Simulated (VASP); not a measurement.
A run of VASP 6.6.1 is set up as follows.

File INCAR:

```
PREC = Accurate ; ENCUT = 520
EDIFF = 1E-6 ; ISMEAR = 0
SIGMA = 0.1 ; LREAL = False
LASPH = True ; NELM = 150
ALGO = Normal ; ISIF = 2
LWAVE = False ; LCHARG = False
ISPIN = 2 ; MAGMOM = 0.02 0.02 3.07 3.07 0.21 0.21 0.21 0.21 0.21 0.21
LORBIT = 11 ; LMAXMIX = 4
METAGGA = R2SCAN ; LMIXTAU = True
KPAR = 4
```

KPOINTS

```
regular mesh
0
Gamma
  8 8 8
```

POSCAR

```
BaFeO3
1.0
   -2.8054000000      2.8054000000      4.0999800000
    2.8054000000     -2.8054000000      4.0999800000
    2.8054000000      2.8054000000     -4.0999800000
Ba Fe O
2 2 6
Direct
    0.2500000000      0.7500000000      0.5000000000
    0.7500000000      0.2500000000      0.5000000000
    0.0000000000      0.0000000000      0.0000000000
    0.5000000000      0.5000000000      0.0000000000
    0.2768930000      0.2768930000      0.0000000000
    0.2387970000      0.7612030000      0.0000000000
    0.7231070000      0.7231070000      0.0000000000
    0.2387970000      0.2387970000      0.4775930000
    0.7612030000      0.2387970000      0.0000000000
    0.7612030000      0.7612030000      0.5224070000
```

Potentials or basis: VASP PAW PBE potentials, release 64 (Ba_sv, Fe, O).

Launch:

```sh
$ cat potpaw_PBE.64/Ba_sv/POTCAR potpaw_PBE.64/Fe/POTCAR potpaw_PBE.64/O/POTCAR > POTCAR
$ mpirun -np 4 vasp_std > vasp.out
```

**Question.** What does it give for the net moment?

**Answer.** 8.14 μB per cell.

**Question.** Estimate the largest force.

**Answer.** 0.104 eV/Å.

**Question.** Predict the site moments.

**Answer.** Ba +0.01; Fe +3.41, +3.34; O +0.18 μB.

**Question.** What does it give for the pressure?

**Answer.** -2.9 GPa.

Forces on the atoms (eV/Å):
```
Ba   0.000  0.000  0.000
Ba   0.000  0.000  0.000
Fe   0.000  0.000  0.000
Fe   0.000  0.000  0.000
O    0.000  0.000  0.104
O    0.060 -0.060  0.000
O    0.000  0.000 -0.104
O   -0.060 -0.060  0.000
O   -0.060  0.060  0.000
O    0.060  0.060  0.000
```

Caveat: the PAW data sets were made with another functional, which shifts forces and pressure a little; only a ferromagnetic start was run, and an antiferromagnetic order may lie lower in energy. The run has no spin-orbit coupling, so splittings on Ba are missing.

The r2SCAN single point behind this (10 atoms in its input) took 9.6 min on 4 MPI ranks of Intel Xeon 6975P-C (Granite Rapids). The host was shared with other jobs.
